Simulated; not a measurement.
Theory: DFT PBE, scalar-relativistic, plane waves, PAW. Settings: cutoff 420 eV, Γ-centred meshes spaced at most about 0.3 Å⁻¹, and about 0.25 Å⁻¹ or finer for metals (2π included), Gaussian smearing. No spin polarisation.

Temperature and zero-point effects are left out.

Two forms of Zr3MoS were relaxed alike.

A.

```
CELL_PARAMETERS angstrom
3.48130 0.00000 0.00000
0.00000 3.48130 0.00000
0.00000 0.00000 8.37203
ATOMIC_POSITIONS crystal
Zr 0.00000 0.00000 0.32542
Zr 0.00000 0.00000 0.69409
Zr 0.50000 0.50000 0.94847
Mo 0.50000 0.50000 0.51087
S 0.00000 0.00000 0.02116
```

B.

```
CELL_PARAMETERS angstrom
3.52224 0.00000 0.00000
0.00000 3.52224 0.00000
0.00000 0.00000 8.12568
ATOMIC_POSITIONS crystal
Zr 0.00000 0.00000 0.68663
Zr 0.00000 0.00000 0.31337
Zr 0.50000 0.50000 0.00000
Mo 0.50000 0.50000 0.50000
S 0.00000 0.00000 0.00000
```

Question: Which would you expect to be lower, and how large is the difference?

Answer: A is lower, by 16 meV/atom. A has space group P4mm (No. 99), 20.3 Å³/atom and no gap on its mesh; B has space group P4/mmm (No. 123), 20.2 Å³/atom and no gap. In A, Zr on its first site has 1 S at 2.55 Å, 4 Mo at 2.91 Å, 1 Zr at 3.09 Å and 4 Zr at 3.48 Å; Mo has 8 Zr at 2.90–2.91 Å, 4 Mo at 3.48 Å and 1 Zr at 3.66 Å; S is surrounded by 5 Zr at 2.54–2.55 Å and 1 Zr at 2.74 Å; 2 more sites not described. In B, around Zr on a site of symmetry 4mm lie 1 S at 2.55 Å, 4 Mo at 2.92 Å, 1 Zr at 3.03 Å and 8 Zr at 3.52–3.56 Å; around Mo lie 8 Zr at 2.92 Å; S has 6 Zr at 2.49–2.55 Å; 1 more site not described. Origin: A, invented, then shaken at random and relaxed again; B, invented. Shaken at random and relaxed again, B falls into A, 16 meV/atom lower, so it is a saddle point or a shallow minimum. Checks on A: no imaginary mode on a 2×2×1 q mesh.

The k mesh leaves some 4 meV/atom of noise in the energy of each metallic cell. Cells without such a test can be saddle points.
